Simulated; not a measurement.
⁹³Nb nuclear quadrupole resonance in NbN

Cell: an entry of the Crystallography Open Database (COD), its atoms then relaxed with PBE in this cell.

```
Nb N
1.0
     2.96700    0.00000    0.00000
    -1.48350    2.56950    0.00000
     0.00000    0.00000    5.53800
Nb N
2 2
Direct
  0.33333 0.66667 0.25000
  0.66667 0.33333 0.75000
  0.00000 0.00000 0.00000
  0.00000 0.00000 0.50000
```

Atom numbers follow the list; atoms alike are taken as one site, whose name carries the number of the first.

Method: Kohn–Sham DFT, PBE, plane waves and PAW, with spin–orbit coupling, 420 eV cutoff, Γ-centred 18×18×9 k-points, Fermi–Dirac smearing 0.05 eV. Start moments as typed (μB): 2 on each Nb, none on the rest.

⁹³Nb: I = 9/2, Q = -320.0 mb (year-2017 value). Static lattice, zero field.

**Question.** The simulated lines lie at 1.24, 2.48, 3.72, 4.96 MHz. What are |C_Q|, η and |V_zz| at Nb?

**Answer.** For I = 9/2 and η = 0 the lines are |C_Q|/24 times 1, 2, 3 and 4; η shifts the lowest up most. Here |C_Q| = 29.8 MHz, η = 0.00 and |V_zz| = 3.85 × 10²¹ V/m². The calculation gives V_zz positive; the lines don't show the sign. The site has 6 N at 2.20 Å.

An axis of threefold or higher order runs through Nb, so V_zz lies along it and η is zero.

At this cell the PBE pressure is 5 GPa, so with PBE the cell would grow if it were relaxed. With no gap above 0.1 eV, as in a metal, the gradients converge slowly in k; expect changes of a tenth or more on a denser mesh.

Hardware: 1 thread of AMD EPYC 9R14 (Zen 4) (x86_64; 16 cores open to the job, memory cap 3.0 GiB, no GPU), a shared host with a load of 0.5 a core. Wall time 94 s, CPU time 94 s, peak memory 0.87 GiB.
